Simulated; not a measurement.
Method: DFT PBE, scalar-relativistic, plane waves, PAW. All cells share a 420 eV cutoff and Γ-centred k meshes spaced at most about 0.3 Å⁻¹ (about 0.25 or finer for metals, 2π included). No spin polarisation.

These are static total energies at zero pressure.

**Question.** Order these relaxed structures of HfPd₂N₄ by energy, lowest first, with the energy over the lowest of them.
A.

```
Hf Pd N
1.0
     5.71864   -1.56271    0.00000
     5.71864    1.56271    0.00000
    -2.38451    0.00000    4.73877
Hf Pd N
1 2 4
Cartesian
  0.0000 0.0000 0.0000
  2.4024 0.0000 1.2944
  6.6503 0.0000 3.4444
  4.8809 0.0000 4.7153
  4.1719 0.0000 0.0235
  0.5269 0.0000 2.1709
  8.5258 0.0000 2.5678
```

B.

```
Hf Pd N
1.0
    -4.21495    4.21495    2.30605
     4.21495   -4.21495    2.30605
     4.21495    4.21495   -2.30605
Hf Pd N
2 4 8
Direct
  0.75000 0.25000 0.50000
  0.00000 0.00000 0.00000
  0.20960 0.62500 0.08460
  0.54040 0.12500 0.91540
  0.87500 0.79040 0.41540
  0.37500 0.45960 0.58460
  0.74573 0.94823 0.22021
  0.72801 0.52552 0.77979
  0.05177 0.27199 0.79751
  0.27552 0.97801 0.27979
  0.02199 0.30177 0.29751
  0.69823 0.99573 0.72021
  0.00427 0.72448 0.70249
  0.47448 0.25427 0.20249
```

C.

```
Hf Pd N
1.0
    -3.08527    3.27107    4.21832
     3.08527   -3.27107    4.21832
     3.08527    3.27107   -4.21832
Hf Pd N
2 4 8
Cartesian
  3.0853 0.0000 0.0000
  0.0000 0.0000 4.2183
  3.0853 1.6355 3.0246
  1.5426 1.6355 -2.1092
  0.0000 1.6355 1.1937
  1.5426 -1.6355 2.1092
  3.0853 -0.1846 2.1846
  1.4225 1.6355 4.2145
  0.0000 0.1846 6.4029
  -1.4225 1.6355 4.2145
  3.0853 3.0864 -2.1846
  1.6628 1.6355 0.0038
  4.5078 1.6355 0.0038
  0.0000 3.4557 2.0338
```

**Answer.** B (0 meV/atom), A (130 meV/atom), C (156 meV/atom). Forms: B I-42d; A C2/m; C Imma. Counting N atoms around Hf and Pd (those within 1.25 times the shortest such distance or 1.15 times the sum of covalent radii, 1.27 where that leaves under three; a plus sign parts nearer from farther groups; a slash parts the counts of unlike sites): B has Hf 4+4, Pd 4; A has Hf 6, Pd 6; C has Hf 6, Pd 4/6. B holds N–N pairs (shortest 1.43 Å) (bonds between like non-metal atoms; other contacts aren't counted). All come from invented guesses. Even the lowest of the cells shown lies +0.18 eV/atom against the elements.

The k mesh leaves some 4 meV/atom of noise in the energy of each metallic cell. These runs have no spin–orbit coupling, which can matter for Hf. Cells relaxed within their symmetry can be saddle points. Some types were kept out of the candidates beforehand, so the set may lack a known form.
